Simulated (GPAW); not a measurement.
# AgAu (P4/mmm) in GPAW: further runs, part 2 of 2

GPAW 26.7.0.

## 4. Single point, LDA

run.py reads:

```python
from ase.dft.bandgap import bandgap
from ase.io import read, write
from ase.units import GPa
from gpaw import GPAW, PW

atoms = read('AgAu.xyz')

calc = GPAW(mode=PW(1600),
            xc='LDA',
            kpts={'size': (9, 9, 6), 'gamma': True},
            occupations={'name': 'fermi-dirac', 'width': 0.05},
            setups='hgh',
            nbands=-13,
            convergence={'density': 1e-05, 'energy': 1e-05},
            maxiter=150,
            txt='gpaw.txt')
atoms.calc = calc
energy = atoms.get_potential_energy()
forces = atoms.get_forces()
stress = atoms.get_stress()
calc.write('gs.gpw')
write('result.traj', atoms)
print(f'Energy: {energy:.6f} eV')
print('Forces (eV/A):')
print(forces.round(4))
print('Stress (GPa):', (stress / GPa).round(3))
print('Fermi level:', round(calc.get_fermi_level(), 4), 'eV')
print(f'Gap: {bandgap(calc)[0]:.4f} eV, direct: {bandgap(calc, direct=True)[0]:.4f} eV')
```

AgAu.xyz reads:

```xyz
2
Lattice="3.0573803200 0.0000000000 0.0000000000 0.0000000000 3.0573803200 0.0000000000 0.0000000000 0.0000000000 4.2952929800" Properties=species:S:1:pos:R:3 pbc="T T T"
Ag     0.0000000000      0.0000000000      0.0000000000
Au     1.5286901600      1.5286901600      2.1476464900
```

Potentials or basis: HGH pseudopotentials, pw.

The run is started by

```console
$ OMP_NUM_THREADS=1 python run.py
```

gpaw.txt:

```text
__  _  _
 | _ |_)|_||  |
 |__||  | ||/\| - 26.7.0

Input parameters:
  mode=PW(ecut=1600.0),
  convergence={'density': 1e-05, 'energy': 1e-05},
  kpts=MonkhorstPack(size=(9, 9, 6), gamma=True),
  maxiter=150,
  nbands=-13,
  occupations=Occupations(name='fermi-dirac', width=0.05),
  setups={'default': 'hgh'},
  xc=XC(name='LDA')

Diagonalizing LCAO Hamiltonian
Converting LCAO to pw mode
   .-------.
  /|       |
 * |       |
 | |  Au   |
 | |       |
 | .-------.
 |/       /
 Ag------*

Atoms  # Å, Bohr magnetons
|   | symbol |        x |        y |        z |    initial magnetic moments |
|---|--------|----------|----------|----------|-----------------------------|
| 0 |     Ag | 0.000000 | 0.000000 | 0.000000 | ( 0.0000,  0.0000,  0.0000) |
| 1 |     Au | 1.528690 | 1.528690 | 2.147646 | ( 0.0000,  0.0000,  0.0000) |

Unit cell  # Å
| periodic |        x |        y |        z |  lengths |    angles |
|----------|----------|----------|----------|----------|-----------|
|      yes | 3.057380 | 0.000000 | 0.000000 | 3.057380 | 90.000000 |
|      yes | 0.000000 | 3.057380 | 0.000000 | 3.057380 | 90.000000 |
|      yes | 0.000000 | 0.000000 | 4.295293 | 4.295293 | 90.000000 |

Number of symmetries: 16
Symmetry operations  # r_c * U_cc + t_c -> r_c
|    | kind |            matrix            |
|----|------|------------------------------|
|  0 |  E   |  1, 0, 0,  0, 1, 0,  0, 0, 1 |
|  1 |  σ   |  1, 0, 0,  0, 1, 0,  0, 0,-1 |
|  2 |  σ   |  1, 0, 0,  0,-1, 0,  0, 0, 1 |
|  3 |  C2  |  1, 0, 0,  0,-1, 0,  0, 0,-1 |
|  4 |  σ   |  0, 1, 0,  1, 0, 0,  0, 0, 1 |
|  5 |  C2  |  0, 1, 0,  1, 0, 0,  0, 0,-1 |
|  6 |  C4  |  0, 1, 0, -1, 0, 0,  0, 0, 1 |
|  7 |  S4  |  0, 1, 0, -1, 0, 0,  0, 0,-1 |
|  8 |  C4  |  0,-1, 0,  1, 0, 0,  0, 0, 1 |
|  9 |  S4  |  0,-1, 0,  1, 0, 0,  0, 0,-1 |
| 10 |  σ   |  0,-1, 0, -1, 0, 0,  0, 0, 1 |
| 11 |  C2  |  0,-1, 0, -1, 0, 0,  0, 0,-1 |
| 12 |  σ   | -1, 0, 0,  0, 1, 0,  0, 0, 1 |
| 13 |  C2  | -1, 0, 0,  0, 1, 0,  0, 0,-1 |
| 14 |  C2  | -1, 0, 0,  0,-1, 0,  0, 0, 1 |
| 15 |  i   | -1, 0, 0,  0,-1, 0,  0, 0,-1 |

BZ-sampling:
  Number of BZ points: 486
  Number of IBZ points: 60

  Monkhorst-Pack size: [9, 9, 6]
  Monkhorst-Pack shift: [0.0, 0.0, 0.08333333333333333]

K-points  # in reciprocal-cell coordinates
|     |                                coordinates |     weight |
|-----|--------------------------------------------|------------|
|   0 | (  0.00000000,   0.00000000,   0.00000000) | 0.00205761 |
|   1 | (  0.00000000,   0.00000000,   0.16666667) | 0.00411523 |
|   2 | (  0.00000000,   0.00000000,   0.33333333) | 0.00411523 |
|   3 | (  0.00000000,   0.00000000,   0.50000000) | 0.00205761 |
|   4 | (  0.11111111,   0.00000000,   0.00000000) | 0.00823045 |
|   5 | (  0.11111111,   0.00000000,   0.16666667) | 0.01646091 |
|   6 | (  0.11111111,   0.00000000,   0.33333333) | 0.01646091 |
|   7 | (  0.11111111,   0.00000000,   0.50000000) | 0.00823045 |
|   8 | (  0.11111111,   0.11111111,   0.00000000) | 0.00823045 |
|   9 | (  0.11111111,   0.11111111,   0.16666667) | 0.01646091 |
| ... |                                            |            |
|  59 | (  0.44444444,   0.44444444,   0.50000000) | 0.00823045 |

Plane wave coefficients: 5854
Cutoff: 1600.0 eV

Spin-components: 1 (collinear spins)
Bands:           14
Projectors:      12
Spin-degeneracy: 2
Datatype:        complex128

Parallelization:
  kpt:    1
  domain: 1
  band:   1

Density:
  Valence electrons: 2.0
  Components: 1
  Grid points: [30 30 40]
  Charge: 0.0  # |e|

Potential:
  Grid points: [30 30 40]

species:
  HGH setup for Ag
      Valence Z=1, rloc=0.65000
      Local part coeffs: -2.37606
      Projectors:
          l=0, rc=1.01270
          l=1, rc=1.23584
          l=2, rc=1.01616
      Diagonal coefficients of nonlocal parts:
          l=0:  0.89793, -0.74832,  0.02979
          l=1:  0.13008, -0.27749
          l=2: -0.03884

    LCAO basis set for Ag:
      Name: atompaw.sz
      This basis set was not loaded from a file
      Number of radial functions: 1
      Number of spherical harmonics: 1
        l=0, rc=8.9500 Bohr: 1s e=-0.170 f=1.000
      Number of RI-basis functions 0

  HGH setup for Au
      Valence Z=1, rloc=0.65000
      Local part coeffs: -1.96371, -1.69812
      Projectors:
          l=0, rc=0.91931
          l=1, rc=1.14035
      Diagonal coefficients of nonlocal parts:
          l=0:  1.53960, -0.46878, -0.79204
          l=1:  0.47123, -0.49754, -0.20976

    LCAO basis set for Au:
      Name: atompaw.sz
      This basis set was not loaded from a file
      Number of radial functions: 1
      Number of spherical harmonics: 1
        l=0, rc=8.9500 Bohr: 1s e=-0.223 f=1.000
      Number of RI-basis functions 0

Reference energy: 0.000000  # eV

eigensolver:
  PPCG
  Converge bands: occupied
  niter=2

density mixing:
  MSR1-Mixer
  Pratt-step length: 0.05
  Maximum mixing coefficient: 0.75
  Old densities: 10
  SVD Regularization: 0.005
  Good broyden scale: 1.0
  Trust region scale: 1.0
  Backstep threshold: 4.0
  History deletion threshold: 6.0
  Fourier metric: weight=20.0, sigma=0.015

occupation numbers:
  Fermi-Dirac:
    width: 0.0500  # eV

poisson solver:
  ecut: 12800.0  # eV

xc functional:
  name: None

convergence criteria:
- Maximum integral of absolute [dens]ity change: 1e-05 electrons / valence electron
- Maximum [total energy] change in last 3 cyles: 1e-05 eV / valence electron
- Maximum integral of absolute [eigenst]ate change: 4e-08 eV^2 / valence electron
maximum number of iterations: 150

SCF iterations
|iter     | |      energy | eigst |  dens |
|---------|-|-------------|-------|-------|
|iter:   1| |  -25.988203 | +0.20 |       |
|iter:   2| |  -25.994148 | -1.98 | -0.80 |
|iter:   3| |  -26.014937 | -3.31 | -0.82 |
|iter:   4| |  -26.018389 | -3.99 | -1.36 |
|iter:   5| |  -26.018520 | -5.15 | -2.08 |
|iter:   6| |  -26.018522 | -7.41c| -3.03 |
|iter:   7| |  -26.018522c| -8.03c| -3.46 |
|iter:   8| |  -26.018522c| -9.64c| -5.39c|

Converged in 8 steps
Energy contributions relative to reference atoms: (reference = 0.000000)

Energy contributions:
  Kinetic:           0.733872
  Coulomb:         -12.664327
  Zero:             -4.152080
  External:          0.000000
  Xc:               -9.934435
  Entropy:          -0.003103
  Spinorbit:         0.000000
  ----------------------------
  Free energy:     -26.020073
  Extrapolated:    -26.018522

dipole moment: (-1.528690, -1.528690, -2.147646)  # |e|*Ang

Fermi level: -4.537
Eigenvalues  # (at kpt = [0.000, 0.000, 0.000])
| band index |      eig [eV] | occ [0-2] |
|------------|---------------|-----------|
|          0 |       -10.510 |     2.000 |
|          1 |        -1.001 |     0.000 |
|          2 |         1.486 |     0.000 |
|          3 |         8.762 |     0.000 |
|          4 |         8.762 |     0.000 |
|          5 |         8.796 |     0.000 |
|          6 |         9.640 |     0.000 |
|          7 |        12.234 |     0.000 |
|          8 |        12.574 |     0.000 |
|        ... |               |           |
|         13 |        15.840 |     0.000 |

No gap
No difference between direct/indirect transitions

Forces  # eV/Ang
|       x |       y |       z |
|---------|---------|---------|
| 0.00000 | 0.00000 | 0.00000 |  # Ag   0
| 0.00000 | 0.00000 | 0.00000 |  # Au   1

Stress tensor  # eV/Ang^3
|        x |        y |        z |
|----------|----------|----------|
| 0.260831 | 0.000000 | 0.000000 |
| 0.000000 | 0.260831 | 0.000000 |
| 0.000000 | 0.000000 | 0.250299 |

# Writing to gs.gpw (mode='')
```

stdout:

```text
Energy: -26.018522 eV
Forces (eV/A):
[[0. 0. 0.]
 [0. 0. 0.]]
Stress (GPa): [41.79  41.79  40.102  0.     0.     0.   ]
Fermi level: -4.5371 eV
Gap: 0.0000 eV, direct: 0.0000 eV
```

Hardware: 1 thread of Intel Xeon Platinum 8488C (Sapphire Rapids), shared host.

What came out:

```yaml
Free_energy: -26.0201 eV
Pressure: -41.2 GPa
Band_gap_on_the_k_mesh: none (metal or under the smearing width)
```

Stress tensor (GPa, compression positive):
```
-41.79   0.00   0.00
  0.00 -41.79   0.00
  0.00   0.00 -40.10
```

Levels at points of the mesh, in eV from the Fermi level:
```csv
k point,band 1,band 2,band 3,band 4,band 5
"(0.00, 0.00, 0.00)",-5.97,3.54,6.02,13.30,13.30
"(0.00, 0.00, 0.50)",-4.49,-3.61,14.40,14.40,14.40
```

Caveat: the pressure on the cell as given is tens of GPa; HGH potentials are hard and often keep d shells in the core, so these values are rough.
